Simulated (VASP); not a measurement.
# VN in VASP: relaxation of the atoms with PBE

Aim: the relaxation of the atoms of VN with PBE.

Program: VASP 6.6.1. These are calculated values, not measurements. Logs are shortened: lines on timing, memory, paths and dates and some standing lists are left out, and cuts for length are marked.

## 1. Starting point

The cell holds a slab with vacuum, 12 atoms: a = 2.912 Å, b = 2.912 Å, c = 30.152 Å, α = 90.00°, β = 90.00°, γ = 90.00°.

The cell was built by a generator and needn't be a form met in nature.

## 2. Relaxation of the atoms, PBE

Contents of INCAR:

```
PREC = Accurate
ENCUT = 520
EDIFF = 1E-6
ISMEAR = 1
SIGMA = 0.1
LREAL = F
LASPH = T
NELM = 120
ALGO = Fast
ISIF = 2
LWAVE = F
LCHARG = F
LDIPOL = T
IDIPOL = 3
DIPOL = 0.5 0.5 0.500
GGA = PE
IBRION = 2
NSW = 90
EDIFFG = -0.02
KPAR = 4
```

Contents of KPOINTS:

```
regular mesh
0
Gamma
  11 11 1
```

Contents of POSCAR:

```
VN
1.0
    2.9124880100      0.0000000000      0.0000000000
    0.0000000000      2.9124880100      0.0000000000
    0.0000000000      0.0000000000     30.1521983600
V N
6 6
Selective dynamics
Direct
    0.0000000000      0.0000000000      0.3292462800  F F F
    0.5000000000      0.5000000000      0.3975477700  T T T
    0.0000000000      0.0000000000      0.4658492600  T T T
    0.5000000000      0.5000000000      0.5341507400  T T T
    0.0000000000      0.0000000000      0.6024522300  T T T
    0.5000000000      0.5000000000      0.6707537200  T T T
    0.5000000000      0.5000000000      0.3292462800  F F F
    0.0000000000      0.0000000000      0.3975477700  T T T
    0.5000000000      0.5000000000      0.4658492600  T T T
    0.0000000000      0.0000000000      0.5341507400  T T T
    0.5000000000      0.5000000000      0.6024522300  T T T
    0.0000000000      0.0000000000      0.6707537200  T T T
```

Potentials or basis: VASP PAW PBE potentials, release 64 (V_sv, N).

On the command line:

```
cat potpaw_PBE.64/V_sv/POTCAR potpaw_PBE.64/N/POTCAR > POTCAR
mpirun -np 4 vasp_std > vasp.out
```

OUTCAR:

```text
PREC = Accurate
   ENCUT = 520
   EDIFF = 1E-6
   ISMEAR = 1
   LREAL = F
   LASPH = T
   NELM = 120
   ISIF = 2
   GGA = PE
   IBRION = 2
   NSW = 90
   EDIFFG = -0.02

 ion  position               nearest neighbor table
   1  0.000  0.000  0.329-   7 2.06   7 2.06   7 2.06   7 2.06   8 2.06   2 2.91   2 2.91   2 2.91
                             2 2.91
   2  0.500  0.500  0.398-   8 2.06   8 2.06   8 2.06   8 2.06   9 2.06   7 2.06   3 2.91   3 2.91
                             3 2.91   3 2.91   1 2.91   1 2.91   1 2.91   1 2.91
   3  0.000  0.000  0.466-  10 2.06   9 2.06   9 2.06   9 2.06   9 2.06   8 2.06   4 2.91   4 2.91
                             4 2.91   4 2.91   2 2.91   2 2.91   2 2.91   2 2.91
   4  0.500  0.500  0.534-   9 2.06  10 2.06  10 2.06  10 2.06  10 2.06  11 2.06   3 2.91   3 2.91
                             3 2.91   3 2.91   5 2.91   5 2.91   5 2.91   5 2.91
   5  0.000  0.000  0.602-  11 2.06  11 2.06  11 2.06  11 2.06  10 2.06  12 2.06   4 2.91   4 2.91
                             4 2.91   4 2.91   6 2.91   6 2.91   6 2.91   6 2.91
   6  0.500  0.500  0.671-  12 2.06  12 2.06  12 2.06  12 2.06  11 2.06   5 2.91   5 2.91   5 2.91
                             5 2.91
   7  0.500  0.500  0.329-   1 2.06   1 2.06   1 2.06   1 2.06   2 2.06
   8  0.000  0.000  0.398-   2 2.06   2 2.06   2 2.06   2 2.06   3 2.06   1 2.06
   9  0.500  0.500  0.466-   4 2.06   3 2.06   3 2.06   3 2.06   3 2.06   2 2.06
  10  0.000  0.000  0.534-   3 2.06   4 2.06   4 2.06   4 2.06   4 2.06   5 2.06
  11  0.500  0.500  0.602-   5 2.06   5 2.06   5 2.06   5 2.06   4 2.06   6 2.06
  12  0.000  0.000  0.671-   6 2.06   6 2.06   6 2.06   6 2.06   5 2.06

  LATTYP: Found a simple tetragonal cell.
 ALAT       =     2.9124880100
 C/A-ratio  =    10.3527287517

  Lattice vectors:

 A1 = (   2.9124880100,   0.0000000000,   0.0000000000)
 A2 = (   0.0000000000,   2.9124880100,   0.0000000000)
 A3 = (   0.0000000000,   0.0000000000,  30.1521983600)

Analysis of symmetry for initial positions (statically):
=====================================================================
 Subroutine PRICEL returns:
 Original cell was already a primitive cell.

 Routine SETGRP: Setting up the symmetry group for a
 simple tetragonal supercell.

 Subroutine GETGRP returns: Found 16 space group operations
 (whereof  8 operations were pure point group operations)
 out of a pool of 16 trial point group operations.

The static configuration has the point symmetry C_4v.
 The point group associated with its full space group is D_4h.

Analysis of symmetry for dynamics (positions and initial velocities):
=====================================================================
 Subroutine PRICEL returns:
 Original cell was already a primitive cell.

 Routine SETGRP: Setting up the symmetry group for a
 simple tetragonal supercell.

 Subroutine GETGRP returns: Found 16 space group operations
 (whereof  8 operations were pure point group operations)
 out of a pool of 16 trial point group operations.

The dynamic configuration has the point symmetry C_4v.
 The point group associated with its full space group is D_4h.

Analysis of constrained symmetry for selective dynamics:
=====================================================================
 Subroutine PRICEL returns:
 Original cell was already a primitive cell.

 Routine SETGRP: Setting up the symmetry group for a
 simple tetragonal supercell.

 Subroutine GETGRP returns: Found  8 space group operations
 (whereof  8 operations were pure point group operations)
 out of a pool of 16 trial point group operations.

The constrained configuration has the point symmetry C_4v.

 Subroutine INISYM returns: Found  8 space group operations
 (whereof  8 operations are pure point group operations),
 and found     1 'primitive' translations

----------------------------------------------------------------------------------------

                                     Primitive cell

  volume of cell :     255.7686

  direct lattice vectors                    reciprocal lattice vectors
     2.912488010  0.000000000  0.000000000     0.343349053  0.000000000  0.000000000
     0.000000000  2.912488010  0.000000000     0.000000000  0.343349053  0.000000000
     0.000000000  0.000000000 30.152198360     0.000000000  0.000000000  0.033165078

  length of vectors
     2.912488010  2.912488010 30.152198360     0.343349053  0.343349053  0.033165078

  position of ions in fractional coordinates (direct lattice)
[... 48 lines left out ...]

 Subroutine IBZKPT returns following result:
 ===========================================

 Found     21 irreducible k-points:

 Following reciprocal coordinates:
            Coordinates               Weight
  0.000000  0.000000  0.000000      1.000000
  0.090909  0.000000  0.000000      4.000000
  0.181818  0.000000  0.000000      4.000000
  0.272727  0.000000  0.000000      4.000000
  0.363636  0.000000  0.000000      4.000000
  0.454545  0.000000  0.000000      4.000000
[... 13 lines left out ...]
  0.454545  0.363636  0.000000      8.000000
  0.454545  0.454545  0.000000      4.000000
   k-points           NKPTS =     21   k-points in BZ     NKDIM =     21   number of bands    NBANDS=     64
   number of dos      NEDOS =    301   number of ions     NIONS =     12
   total plane-waves  NPLWV = 129024
   dimension x,y,z NGX =    24 NGY =   24 NGZ =  224
   dimension x,y,z NGXF=    48 NGYF=   48 NGZF=  448
   ions per type =               6   6
   NGX,Y,Z   is equivalent  to a cutoff of  13.70, 13.70, 12.35 a.u.
   NGXF,Y,Z  is equivalent  to a cutoff of  27.40, 27.40, 24.70 a.u.
 SYSTEM =  unknown system
   PREC   = accura    normal or accurate (medium, high low for compatibility)
   ISTART =      0    job   : 0-new  1-cont  2-samecut
   ICHARG =      2    charge: 1-file 2-atom 10-const
   ISPIN  =      1    spin polarized calculation?
   LNONCOLLINEAR =      F non collinear calculations
   LSORBIT =      F    spin-orbit coupling
   LASPH  =      T    aspherical Exc in radial PAW
   ENCUT  =  520.0 eV  38.22 Ry    6.18 a.u.   5.42  5.42 56.06*2*pi/ulx,y,z
   NELM   =    120;   NELMIN=  2; NELMDL= -5     # of ELM steps
   EDIFF  = 0.1E-05   stopping-criterion for ELM
   LREAL  =      F    real-space projection
   EDIFFG = -.2E-01   stopping-criterion for IOM
   NSW    =     90    number of steps for IOM
   IBRION =      2    ionic relax: 0-MD 1-quasi-New 2-CG
   NFREE  =      1    steps in history (QN), initial steepest desc. (CG)
   ISIF   =      2    stress and relaxation
   ISYM   =      2    0-nonsym 1-usesym 2-fastsym
   POTIM  = 0.5000    time-step for ionic-motion
   TEBEG  =    0.0;   TEEND  =   0.0 temperature during run
   PSTRESS=    0.0 pullay stress
   NELECT =     108.0000    total number of electrons
   NUPDOWN=      -1.0000    fix difference up-down
   EMIN   =  10.00;   EMAX   =-10.00  energy-range for DOS
   EFERMI =   0.00;   METHOD = LEGACY
   ISMEAR =     1;   SIGMA  =   0.10  broadening in eV -4-tet -1-fermi 0-gaus
   EFERMI_NEDOS =   21; number of points for ismear=-14 and -15
   IALGO  =     68    algorithm
   IMIX   =      4    mixing-type and parameters
     AMIX     =   0.40;   BMIX     =  1.00
     AMIX_MAG =   1.60;   BMIX_MAG =  1.00
  volume/ion in A,a.u.               =      21.31       143.83
  Fermi-wavevector in a.u.,A,eV,Ry     =   1.228194  2.320950 20.523853  1.508461
  Thomas-Fermi vector in A             =   2.363129
   LORBIT       =      0    0 simple, 1 ext, 2 COOP (PROOUT), +10 PAW based schemes
   GGA     = PE    functional components
   LHFCALC =     F    Hartree Fock is set to
   AEXX    =    0.0000 exact exchange contribution
   IVDW    =     0    specifies the selected vdW correction
   LEPSILON=     F    determine dielectric tensor
   LRPA    =     F    only Hartree local field effects (RPA)
 conjugate gradient relaxation of ions
 non-spin polarized calculation
 RMM-DIIS sequential band-by-band and
 Methfessel and Paxton  Order N= 1 SIGMA  =   0.10
  energy-cutoff  :      520.00
  volume of cell :      255.77
 maximum number of plane-waves:      6945
 NGX is ok and might be reduce to    24
   NGX = 11   NGY = 11   NGZ =113

--------------------------------------- Ionic step        1  -------------------------------------------

 number of electron     108.0000022 magnetization

 Free energy of the ion-electron system (eV)
  ---------------------------------------------------
  ext. energy  EPLUGINS =         0.00000000
  ---------------------------------------------------
  free energy    TOTEN  =      -114.43702190 eV

  energy without entropy =     -114.44337013  energy(sigma->0) =     -114.43913797

------------------------ aborting loop because EDIFF is reached ----------------------------------------

  FORCE on cell =-STRESS in cart. coord.  units (eV):
  Direction    XX          YY          ZZ          XY          YZ          ZX
  --------------------------------------------------------------------------------------
  -------------------------------------------------------------------------------------
  Total       -6.1424553     -6.1424553     -3.1120762      0.0000000      0.0000000      0.0000000
  in kB      -38.4773639    -38.4773639    -19.4945642      0.0000000      0.0000000      0.0000000
  external PRESSURE =     -32.1497640 kB  Pullay stress =       0.0000000 kB
[... 81 lines left out ...]
 number of electron     108.0000021 magnetization

------------------------ aborting loop because EDIFF is reached ----------------------------------------

 vacuum level on the upper side and lower side of the slab       (xc-potential included)        -0.038        -0.333

  FORCE on cell =-STRESS in cart. coord.  units (eV):
  Direction    XX          YY          ZZ          XY          YZ          ZX
  --------------------------------------------------------------------------------------
  -------------------------------------------------------------------------------------
  Total       -6.2489317     -6.2489317     -0.5481325      0.0000000      0.0000000     -0.0000000
  in kB      -39.1443503    -39.1443503     -3.4335934      0.0000000      0.0000000     -0.0000000
  external PRESSURE =     -27.2407647 kB  Pullay stress =       0.0000000 kB
[... 27 lines left out ...]
  FREE ENERGIE OF THE ION-ELECTRON SYSTEM (eV)
  ---------------------------------------------------
  free  energy   TOTEN  =      -114.7825750673 eV

  energy  without entropy=     -114.7843511292  energy(sigma->0) =     -114.78316709

 dipolmoment           0.000000      0.000000     -0.002021 electrons x Angstroem

[... ionic steps 4 to 9 ...]

--------------------------------------- Ionic step       10  -------------------------------------------

 number of electron     108.0000024 magnetization

------------------------ aborting loop because EDIFF is reached ----------------------------------------
[... 87 lines left out ...]
--------------------------------------- Ionic step       12  -------------------------------------------

 number of electron     108.0000023 magnetization

 dipolmoment           0.000000      0.000000      0.024954 electrons x Angstroem

 Free energy of the ion-electron system (eV)
  ---------------------------------------------------
  ext. energy  EPLUGINS =         0.00000000
  ---------------------------------------------------
  free energy    TOTEN  =      -114.86045325 eV

  energy without entropy =     -114.85711693  energy(sigma->0) =     -114.85934114

 E-fermi :   2.7421     XC(G=0):  -6.2190

 val. band max:        2.7413306019   @ k =   0.2727   0.0909   0.0000
 cond. band min:       2.7446427118   @ k =   0.4545   0.0909   0.0000
 fundamental gap:      0.0033121099
 Fermi energy:         2.7421194856

 k-point     1 :       0.0000    0.0000    0.0000
  band No.  band energies     occupation
      1     -62.6117      2.00000
      2     -62.5739      2.00000
      3     -62.5341      2.00000
      4     -62.5189      2.00000
      5     -62.5069      2.00000
      6     -62.4305      2.00000
[... 1396 lines left out ...]
     63       4.0372     -0.00000
     64       4.0991     -0.00000

------------------------ aborting loop because EDIFF is reached ----------------------------------------

 vacuum level on the upper side and lower side of the slab       (xc-potential included)         0.176        -0.289

  FORCE on cell =-STRESS in cart. coord.  units (eV):
  Direction    XX          YY          ZZ          XY          YZ          ZX
  --------------------------------------------------------------------------------------
  -------------------------------------------------------------------------------------
  Total       -7.2638451     -7.2638451     -0.0413319      0.0000000      0.0000000     -0.0000000
  in kB      -45.5019365    -45.5019365     -0.2589098      0.0000000      0.0000000     -0.0000000
  external PRESSURE =     -30.4209276 kB  Pullay stress =       0.0000000 kB
[... 27 lines left out ...]
  FREE ENERGIE OF THE ION-ELECTRON SYSTEM (eV)
  ---------------------------------------------------
  free  energy   TOTEN  =      -114.8604532513 eV

  energy  without entropy=     -114.8571169303  energy(sigma->0) =     -114.85934114

 reached required accuracy - stopping structural energy minimisation

 vacuum level on the upper side and lower side of the slab         6.554         6.074
```

Run time: 18 min. Hardware: 4 MPI ranks of AMD EPYC 9R45 (Zen 5), shared host; peak memory 0.55 GiB.

Results:

```yaml
Free_energy: -114.8605 eV
Energy_gained_by_relaxing: 35.3 meV/atom
Ionic_steps: 12
Band_gap_on_the_k_mesh: none (metal or under the smearing width)
```

The path:
```csv
step,energy change (eV),largest force (eV/Å),pressure (GPa)
1,0.0000,2.4632,-3.21
2,-0.3402,2.1640,-2.84
3,-0.3456,2.1320,-2.72
4,-0.3923,2.0032,-2.88
5,-0.4044,1.8743,-2.98
6,-0.4161,1.8802,-2.98
7,-0.4202,1.8758,-2.96
8,-0.4222,1.8546,-3.01
9,-0.4223,1.8543,-3.01
10,-0.4231,1.8394,-3.00
11,-0.4231,1.8393,-3.00
12,-0.4234,1.8301,-3.04
```

Final structure:
```cif
data_structure
_symmetry_space_group_name_H-M 'P 1'
_symmetry_Int_Tables_number 1
_cell_length_a 2.9125
_cell_length_b 2.9125
_cell_length_c 30.1522
_cell_angle_alpha 90.000
_cell_angle_beta 90.000
_cell_angle_gamma 90.000
_cell_volume 255.77
loop_
_atom_site_label
_atom_site_type_symbol
_atom_site_fract_x
_atom_site_fract_y
_atom_site_fract_z
_atom_site_occupancy
V1 V 0.00000 0.00000 0.32925 1
V2 V 0.50000 0.50000 0.39531 1
V3 V 0.00000 0.00000 0.46722 1
V4 V 0.50000 0.50000 0.53038 1
V5 V 0.00000 0.00000 0.60518 1
V6 V 0.50000 0.50000 0.66634 1
N1 N 0.50000 0.50000 0.32925 1
N2 N 0.00000 0.00000 0.39469 1
N3 N 0.50000 0.50000 0.46419 1
N4 N 0.00000 0.00000 0.53475 1
N5 N 0.50000 0.50000 0.60216 1
N6 N 0.00000 0.00000 0.67542 1
```

Levels at points of the mesh, in eV from the Fermi level:
```tsv
k point	band 51	band 52	band 53	band 54	band 55	band 56	band 57	band 58
(0.00, 0.00, 0.00)	-2.25	-2.16	-1.75	-1.49	-1.10	-1.10	-0.42	-0.38
```

Caveat: the run has no spin polarisation.
